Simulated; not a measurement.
Level of theory: DFT PBE, scalar-relativistic, plane waves, PAW. Cutoff 420 eV, Γ-centred meshes of about 0.25 Å⁻¹ or finer for metals and 0.3 Å⁻¹ for insulators (2π included), Gaussian smearing. No spin polarisation.

Structures of Be₂CdTe₃, relaxed with PBE:

A.

Space group Cmc2_1 (No. 36). a = 12.614 Å, b = 7.297 Å, c = 6.893 Å, α = 90.00°, β = 90.00°, γ = 90.00°
```
atom  site  symmetry       x       y       z
  Be    8b         1  0.3280  0.1592  0.5004
  Cd    4a       m.. 0.5000  0.3255  0.9998
  Te    8b         1  0.3135  0.1497  0.8597
  Te    4a       m.. 0.5000  0.7072  0.9100
```

B.

Space group I-4m2 (No. 119). a = 4.172 Å, b = 4.172 Å, c = 18.430 Å, α = 90.00°, β = 90.00°, γ = 90.00°
```json
{"atom": "Be", "site": "4e", "symmetry": "2mm.", "x": "0.5000", "y": "0.5000", "z": "0.1752"}
{"atom": "Cd", "site": "2a", "symmetry": "-4m2", "x": "0.0000", "y": "0.0000", "z": "0.0000"}
{"atom": "Te", "site": "4f", "symmetry": "2mm.", "x": "0.5000", "y": "0.0000", "z": "0.3974"}
{"atom": "Te", "site": "2c", "symmetry": "-4m2", "x": "0.0000", "y": "0.5000", "z": "0.2500"}
```

C.

Space group Imm2 (No. 44). a = 4.170 Å, b = 12.617 Å, c = 6.046 Å, α = 90.00°, β = 90.00°, γ = 90.00°
| atom | site | symmetry | x | y | z |
| --- | --- | --- | --- | --- | --- |
| Be | 4d | m.. | 0.5000 | 0.1712 | 0.4996 |
| Cd | 2a | mm2 | 0.0000 | 0.0000 | 0.9932 |
| Te | 4d | m.. | 0.0000 | 0.1848 | 0.7249 |
| Te | 2b | mm2 | 0.5000 | 0.0000 | 0.3077 |

With PBE the energies per atom relative to A are: B +30 meV, C +10 meV.

**Question.** Does r2SCAN, as single points on these cells at 500 eV, keep the order?

**Answer.** The order stays A < C < B.

```json
{"cell": "A", "group": "Cmc2_1", "coarse PBE screen (meV/atom, to 10)": "0", "PBE, fine mesh (meV/atom)": "0", "r2SCAN at the PBE cell (meV/atom)": "0", "r2SCAN pressure (GPa)": "-0.5", "gap PBE (eV)": "1.95", "gap r2SCAN (eV)": "2.28"}
{"cell": "B", "group": "I-4m2", "coarse PBE screen (meV/atom, to 10)": "30", "PBE, fine mesh (meV/atom)": "30", "r2SCAN at the PBE cell (meV/atom)": "31", "r2SCAN pressure (GPa)": "-0.6", "gap PBE (eV)": "1.81", "gap r2SCAN (eV)": "2.24"}
{"cell": "C", "group": "Imm2", "coarse PBE screen (meV/atom, to 10)": "10", "PBE, fine mesh (meV/atom)": "10", "r2SCAN at the PBE cell (meV/atom)": "10", "r2SCAN pressure (GPa)": "-0.6", "gap PBE (eV)": "1.76", "gap r2SCAN (eV)": "2.10"}
```

Energies count from A, gaps are read on the mesh, and pressure is positive in compression.

Spin–orbit coupling, which can matter for Te, is left out. Kohn–Sham gaps at this level usually fall short of measured ones. The missing spin–orbit coupling can work the other way here. With atoms moved at random, A came back. B and C had no clear such test and can be saddle points.

Wall time of the runs with 6 to 12 atoms in the input, where recorded: r2SCAN single point (3 runs), 1.8 to 2.2 min each; PBE cell relaxation (3 runs), 4.5 to 5.3 min each. They ran on one thread of Arm Neoverse V2. Launch command: `dft run input.yaml --threads 1 --pin off --max-ram 2560MiB --backend cpu --events-out ev --progress --plain --runs-dir out`. Each time covers all that its run computed. The hosts were shared, so the times are rough. The program was a development build.
